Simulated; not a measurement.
Method: DFT PBE, scalar-relativistic, plane waves, PAW. All cells share a 420 eV cutoff and Γ-centred k meshes spaced at most about 0.3 Å⁻¹ (about 0.25 or finer for metals, 2π included). No spin polarisation.

Temperature and zero-point effects are left out.

Question: Which of these relaxed structures of Si2C3 is the lowest in energy?
1.

Space group P-6m2 (No. 187). a = 2.774 Å, b = 2.774 Å, c = 13.908 Å, α = 90.00°, β = 90.00°, γ = 120.00°
```csv
atom,site,symmetry,x,y,z
Si,1a,-6m2,0.0000,0.0000,0.0000
Si,2g,3m.,0.0000,0.0000,0.3502
Si,1d,-6m2,0.3333,0.6667,0.5000
C,2g,3m.,0.0000,0.0000,0.1410
C,2h,3m.,0.3333,0.6667,0.1773
C,2h,3m.,0.3333,0.6667,0.2883
```

2.

Space group Pnnm (No. 58). a = 4.639 Å, b = 7.784 Å, c = 3.056 Å, α = 90.00°, β = 90.00°, γ = 90.00°
| atom | site | symmetry | x | y | z |
| --- | --- | --- | --- | --- | --- |
| Si | 4g | ..m | 0.4127 | 0.1438 | 0.5000 |
| C | 2a | ..2/m | 0.5000 | 0.5000 | 0.5000 |
| C | 4g | ..m | 0.6575 | 0.3492 | 0.5000 |

Answer: 2. The other, cell 1, lies 107 meV/atom higher. Counting C atoms around Si (those within 1.25 times the shortest such distance or 1.15 times the sum of covalent radii, 1.27 where that leaves under three; the shortest distance is added where it exceeds 1.18 times the sum of covalent radii; a slash parts the counts of unlike sites): cell 2 has Si 3; cell 1 has Si 2/2 from 2.9 Å/3. Cell 2 holds Si–Si pairs (shortest 2.38 Å) and C–C units of three or more atoms (shortest 1.38 Å); cell 1 holds C–C nets (shortest 1.54 Å). Both come from invented guesses. The lowest form computed isn't among them: it has Si and C ordered on diamond sites, space group R3m (No. 160), 9.6 Å³/atom and lies 0.43 eV/atom below the best shown. Even the lowest of the cells shown lies +0.58 eV/atom against the elements.

Cells relaxed within their symmetry can be saddle points. Some types were kept out of the candidates beforehand, so the set may lack a known form.
